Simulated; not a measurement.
## CaH12Cl2O6 — electrostatic potentials at the O nuclei

Cell: a diffraction structure from the COD, its atoms then relaxed with PBE in this cell.

Space group P321 (No. 150); a = 7.8760, c = 3.9540 Å, γ = 120.00°.

```
site  Wyckoff  site symmetry       x       y       z
  Ca       1a            32.  0.0000  0.0000  0.0000
  H2       6g              1  0.7654  0.1137  0.5182
  H8       6g              1  0.4359  0.1003  0.0992
  Cl       2d            3..  0.6667  0.3333  0.4030
 O16       3f            .2.  0.7852  0.0000  0.5000
 O19       3e            .2.  0.3110  0.0000  0.0000
```

One atom of each set is listed.

Computed with an electronic-structure code: DFT, r2SCAN, plane waves and PAW, scalar-relativistic, 500 eV cutoff, Γ-centred 3×3×5 k-points, Fermi–Dirac smearing 0.02 eV.

The potential at a nucleus is that of all electrons and the other nuclei. A higher potential binds the core electrons more strongly, so differences between sites of one element are the initial-state part of core-level shifts.

(1) Rank the O sites by the potential at the nucleus, lowest first, and give each against the lowest.
A. O19: 2 H at 0.98 Å, angle 107°; also 1 Ca at 2.45 Å
B. O16: 2 H at 0.99 Å, angle 104°; also 2 Ca at 2.60 Å

Answers

(1) A (0.00 V), B (0.44 V).

The largest force is 0.5 eV/Å, so the atoms aren't at the calculated equilibrium and relaxing them would move these values.

Time and hardware: a run of the calculation behind this (21 atoms in its input) took 21 s of wall time on one thread of Intel Xeon 6975P-C (Granite Rapids). The command was `dft run input.yaml --threads 1 --pin off --max-ram 2560MiB --backend cpu --events-out ev --progress --plain --runs-dir out`. The host was shared, and the program was a development build.
